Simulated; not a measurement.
Theory: DFT PBE, scalar-relativistic, plane waves, PAW. Settings: cutoff 420 eV, Γ-centred meshes spaced at most about 0.3 Å⁻¹, and about 0.25 Å⁻¹ or finer for metals (2π included), Gaussian smearing. Spin is collinear in cells that carry moments; the others ran without spin or lost their moments.

Each guess is relaxed in cell and atoms at zero pressure, on a coarse mesh first where it starts far from rest and then on a converged one. The steps can't lower the symmetry of the start, but it can rise. Energies are static (0 K, no zero-point motion).

Two unrelaxed guesses for CoW2:

A. (collinear spin from parallel moments)

```yaml
crystal:
  lattice:
    - [2.77067, 0.00000, 0.00000]
    - [-1.38534, 2.39947, 0.00000]
    - [0.00000, 0.00000, 6.78673]
  atoms:
    - { symbol: Co, position: [0.00000, 0.00000, 0.00000] }
    - { symbol: W, position: [0.33333, 0.66667, 0.66667] }
    - { symbol: W, position: [0.66667, 0.33333, 0.33333] }
```

B. (collinear spin from parallel moments)

```yaml
crystal:
  lattice:
    - [4.13027, -2.38461, 0.00000]
    - [4.13027, 2.38461, 0.00000]
    - [0.00000, 0.00000, 4.58105]
  atoms:
    - { symbol: Co, position: [0.83333, 0.16667, 0.75000] }
    - { symbol: Co, position: [0.16667, 0.83333, 0.25000] }
    - { symbol: W, position: [0.16667, 0.50000, 0.75000] }
    - { symbol: W, position: [0.50000, 0.83333, 0.75000] }
    - { symbol: W, position: [0.50000, 0.16667, 0.25000] }
    - { symbol: W, position: [0.83333, 0.50000, 0.25000] }
```

Question: Which guess leads to the lower structure, and by how much?

Answer: B ends lower, by 32 meV/atom. A: P-3m1 at 15.0 Å³/atom → P-3m1 at 14.6 Å³/atom; B: Cmcm at 15.0 Å³/atom → Cmcm at 14.4 Å³/atom. Counting all near atoms (those within 1.25 times the shortest distance at each site), the end of A and the end of B both have Co 12, W 12. End of A. Conventional cell: a = 2.740 Å, c = 6.742 Å. Around Co lie 6 W at 2.65 Å and 6 Co at 2.74 Å; W is surrounded by 3 Co at 2.65 Å, 6 W at 2.74 Å and 3 W at 2.95 Å. End of B. Conventional cell: a = 8.549 Å, b = 4.584 Å, c = 4.410 Å. Co has 10 W at 2.57–2.89 Å and 2 Co at 2.68 Å; W has 5 Co at 2.57–2.89 Å and 7 W at 2.71–2.83 Å.

Ends held by symmetry can be saddle points. Even the lowest of the cells shown lies +0.30 eV/atom against the elements. Spin–orbit coupling, which can matter for W, is left out. The magnetic state reached may not be the lowest. Some structure types and database cells were kept out of the candidates from the start, so a known form may be missing.
